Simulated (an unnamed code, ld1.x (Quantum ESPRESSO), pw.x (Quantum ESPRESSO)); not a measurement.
**Equation-of-state test of one PAW potential (osmium)**

osmium (Os), PAW, made with ld1.x (Quantum ESPRESSO) 7.5 (PBEsol, scalar-relativistic). Core [Xe] 4f14, reference 5d6 6s2 6p0. Waves: 6s (bound): rcut 1.95, rcutus 2.55 bohr; 6s channel at 1.29 Ry: rcut 1.95, rcutus 2.55 bohr; 6p (bound, empty): rcut 2.10, rcutus 2.85 bohr; 6p channel at 4.05 Ry: rcut 2.10, rcutus 2.85 bohr; 5d (bound): rcut 2.00, rcutus 2.70 bohr; 5d channel at 0.85 Ry: rcut 2.00, rcutus 2.70 bohr. Local part: all-electron potential smoothed inside 2.75 bohr (lloc = -1). Core correction: Bessel-smoothed model core, default radius (core density twice the valence density). Augmentation charge: BESSEL, radius 1.65 bohr.

Atomic tests: cutoffs needed: 15 Ry and 21 Ry (the cutoffs (Ry, on a coarse ladder) from which the occupation-weighted sum of valence levels, in a spherical-Bessel basis at the reference potential, stays within 10 and 1 mRy of its value at 400 Ry); ghost test: no extra level below or beside the all-electron valence levels (s, p, d, f tested) (spherical-Bessel basis up to 400 Ry, 20 bohr box); configuration tests: 1 of 7 tests not solved or not reliable.

Crystal test: bcc Os in pw.x 7.5, no spin, 15³ k-points, Fermi–Dirac smearing 0.01 Ry, cutoffs 40/320 Ry. The reference is all-electron LAPW (unnamed code) with the same functional, mesh and smearing; V0 and B0 come from Birch–Murnaghan fits to the pressures at five volumes. Errors are pseudo minus all-electron; Δ is the rms difference of the E(V) curves that follow from these fits, minima aligned, over ±6 % about the mean V0. Mesh and smearing are coarse, so the numbers serve the comparison and aren't converged zero-temperature values; the lattice is a test structure that the element need not adopt.

All-electron: a0 = 3.063 Å (V0 = 14.37 Å³/atom), B0 = 379.8 GPa.

How far does the potential miss the all-electron equation of state?

mean pressure error (GPa): +7.60; a0 (Å): 3.082; a0 error (%): +0.61; B0 error (%): +1.3; Δ (meV/atom): 22.6. The largest radius (2.85 bohr) exceeds half the bond length (2.51 bohr), so the spheres overlap, which is one possible source of error among others. This is a poor potential for the solid. Atomic configuration tests: 1 of 7 tests not solved or not reliable.

```json
{"V (Å³/atom)": "13.631", "P all-electron (GPa)": "22.64", "P pseudo (GPa)": "32.46"}
{"V (Å³/atom)": "13.989", "P all-electron (GPa)": "10.78", "P pseudo (GPa)": "19.33"}
{"V (Å³/atom)": "14.348", "P all-electron (GPa)": "0.50", "P pseudo (GPa)": "7.93"}
{"V (Å³/atom)": "14.707", "P all-electron (GPa)": "-8.41", "P pseudo (GPa)": "-1.90"}
{"V (Å³/atom)": "15.065", "P all-electron (GPa)": "-16.11", "P pseudo (GPa)": "-10.43"}
```

At the middle volume, how do free energy and pressure move when the wave cutoff is lowered (ecutrho held at 320 Ry)?

```
cutoff (Ry)  shift of F (meV/atom)  shift of P (GPa)
         18                 +348.5             -7.53
         24                  +26.1             +0.04
         32                   +8.3             -0.45
```

Input at the middle volume:

```
&control
  calculation='scf', prefix='x', pseudo_dir='./', outdir='./tmp', tstress=.true., disk_io='none'
/
&system
  ibrav=0, nat=1, ntyp=1, ecutwfc=40, ecutrho=320, nbnd=11,
  occupations='smearing', smearing='fd', degauss=0.01
/
&electrons
  conv_thr=1e-09, mixing_beta=0.4, electron_maxstep=70
/
ATOMIC_SPECIES
Os 1.0 Os.UPF
CELL_PARAMETERS angstrom
  -1.53077182 1.53077182 1.53077182
  1.53077182 -1.53077182 1.53077182
  1.53077182 1.53077182 -1.53077182
ATOMIC_POSITIONS crystal
Os 0.0000 0.0000 0.0000
K_POINTS automatic
15 15 15 0 0 0
```

```bash
pw.x < Os.scf.in > Os.scf.out
```

Lines of the output:

```
Message from routine setup:
     using ibrav=0 with symmetry is DISCOURAGED, use correct ibrav instead
     lattice parameter (alat)  =       5.0104  a.u.
     unit-cell volume          =      96.8251 (a.u.)^3
     number of electrons       =         8.00
     number of Kohn-Sham states=           11
     kinetic-energy cutoff     =      40.0000  Ry
     charge density cutoff     =     320.0000  Ry
     scf convergence threshold =      1.0E-09
     Exchange-correlation= SLA  PW   PSX  PSC
     number of k points=   120  Fermi-Dirac smearing, width (Ry)=  0.0100
     iteration #  1     ecut=    40.00 Ry     beta= 0.40
     total energy              =    -687.82529381 Ry
     estimated scf accuracy    <       0.04863717 Ry
     iteration #  2     ecut=    40.00 Ry     beta= 0.40
     total energy              =    -687.83433566 Ry
     estimated scf accuracy    <       0.02029797 Ry
     iteration #  3     ecut=    40.00 Ry     beta= 0.40
     total energy              =    -687.83624564 Ry
     estimated scf accuracy    <       0.00107302 Ry
     iteration #  4     ecut=    40.00 Ry     beta= 0.40
     total energy              =    -687.83695043 Ry
     estimated scf accuracy    <       0.00002369 Ry
     iteration #  5     ecut=    40.00 Ry     beta= 0.40
     total energy              =    -687.83697708 Ry
     estimated scf accuracy    <       0.00001502 Ry
     iteration #  6     ecut=    40.00 Ry     beta= 0.40
     total energy              =    -687.83698109 Ry
     estimated scf accuracy    <       0.00000104 Ry
     iteration #  7     ecut=    40.00 Ry     beta= 0.40
     total energy              =    -687.83698120 Ry
     estimated scf accuracy    <       0.00000030 Ry
     iteration #  8     ecut=    40.00 Ry     beta= 0.40
     total energy              =    -687.83698135 Ry
     estimated scf accuracy    <       0.00000002 Ry
     iteration #  9     ecut=    40.00 Ry     beta= 0.40
     total energy              =    -687.83698137 Ry
     estimated scf accuracy    <          5.8E-09 Ry
     iteration # 10     ecut=    40.00 Ry     beta= 0.40
     the Fermi energy is    17.5088 ev
!    total energy              =    -687.83698137 Ry
     estimated scf accuracy    <          4.8E-10 Ry
     smearing contrib. (-TS)   =      -0.00604311 Ry
     convergence has been achieved in  10 iterations
          total   stress  (Ry/bohr**3)                   (kbar)     P=       79.34
     Message from routine punch:
     Nothing written, as per user request (disk_io='none')
```

The run at the middle volume (120 k-points, 10 iterations) took about 16 s on one core of a shared host (Neoverse-V1, 32 threads, 247 GiB, load 23).
